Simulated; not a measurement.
**MnN: what relativity and spin–orbit coupling change**

```
Mn N
1.0
     0.00000    2.05337    2.05337
     2.05337    0.00000    2.05337
     2.05337    2.05337    0.00000
Mn N
1 1
Direct
  0.00000 0.00000 0.00000
  0.50000 0.50000 0.50000
```

Atom numbers follow the list: Mn1, N2.

The structure comes from a relaxation in the same program, started in the rocksalt type, and has space group Fm-3m. Whether it is a known phase or the ground state wasn't checked.

The magnetic state is the one reached from the start moments; no search over orders was made, so it needn't be the ground state.

One fixed cell is solved with PBE by all-electron LAPW under different relativistic treatments. Pressure is positive in compression.

Numerical set-up: a Γ-centred 14×14×14 k mesh, Fermi–Dirac smearing of 0.05 eV, basis error target 0.25 meV/atom, spin-polarised from start moments Mn1 4 μB.

```csv
setting,P (GPa),"lowest level at Γ above −25 eV, from the valence-band top or, without a gap, the Fermi level (eV)"
scalar-relativistic,-0.15,-17.94
non-relativistic,?,?
with spin–orbit coupling,-0.18,-17.94
```

Problem. Give the missing entry: row "non-relativistic", column "P (GPa)".

Solution. 1.42.

Problem. Fill in "lowest level at Γ above −25 eV, from the valence-band top or, without a gap, the Fermi level (eV)" for the row "non-relativistic".

Solution. -17.79.

Time and hardware: 3 timed runs behind this (inputs of 2 atoms) took 27 s to 11 min of wall time each, on one thread of Arm Neoverse V1 (where recorded). Launch command: `dft run input.yaml --threads 1 --pin off --max-ram 3072MiB --backend cpu --events-out ev --progress --plain --runs-dir out`. Some hosts were shared, so the times are rough. The program was a development build.
